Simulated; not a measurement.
Write the native input for the program that does the following.

| Item | Value |
| --- | --- |
| Task | relaxation of cell and atoms |
| Functional | RPBE |
| Dispersion | D4 |
| Potentials or basis | built-in PAW |
| Cutoff | 420 eV (not typed: the program's choice for these potentials) |
| k mesh | 10 × 10 × 10 |
| Occupations | fermi-dirac, width 0.05 eV |
| Spin | no spin polarisation |

SiC:

```xyz
2
Lattice="0.0000 2.4175 2.4175 2.4175 0.0000 2.4175 2.4175 2.4175 0.0000" Properties=species:S:1:pos:R:3 pbc="T T T"
Si    0.0000    0.0000    0.0000
C     2.4175    2.4175    2.4175
```

The cell was built by a generator and needn't be a form met in nature.

One way to write it, as run:

input.yaml

```yaml
crystal:
  lattice:
    - [0.0, 2.41751191, 2.41751191]
    - [2.41751191, 0.0, 2.41751191]
    - [2.41751191, 2.41751191, 0.0]
  atoms:
    - { symbol: Si, position: [0.0, 0.0, 0.0] }
    - { symbol: C, position: [0.5, 0.5, 0.5] }
hamiltonian:
  xc: rpbe
  pseudopotentials: { kind: paw }
  dispersion: d4
kpoints:
  mp_grid: { grid: [10, 10, 10] }
scf:
  occupations: { method: fermi_dirac, width: 0.05 }
output:
  forces: true
  stress: true
  eigenvalues: true
  write_density: true
  write_potential: true
  elf: true
  volumetric_format: npy
relax:
  f_tol: 0.01
  max_steps: 40
  cell: { stress_tol: 0.05 }
```

Potentials or basis: built-in PAW.

Launch:

```bash
$ dft run input.yaml --threads 2 --pin off --max-ram 5632MiB --backend cpu --events-out ev --progress --plain --runs-dir out
```

Results of the run:

```yaml
Relaxed_volume: 7.98 Å³/atom
Relaxed_cell: a = 2.826 Å, b = 2.826 Å, c = 2.826 Å, α = 60.00°, β = 60.00°, γ = 60.00°
Space_group_after_relaxing_to_0.05_Å: Fm-3m (No. 225)
Energy_gained_by_relaxing: 1169.5 meV/atom
Ionic_steps: 10
Pressure_after_relaxing: 0.0 GPa
Band_gap_on_the_k_mesh: none (metal or under the smearing width)
```

Caveat: the volume moved by over 15 %; the plane-wave basis is chosen anew once the cell has moved, so the energies of steps on either side of that aren't comparable; pairwise dispersion overbinds metals, which lowers pressure and volume; the PAW data sets come from PBE, with cores solved anew for the run's functional, which leaves a small shift of forces and pressure.

Run time: 8.9 s on 2 threads of Arm Neoverse V1 (shared host), peak memory 0.29 GiB.
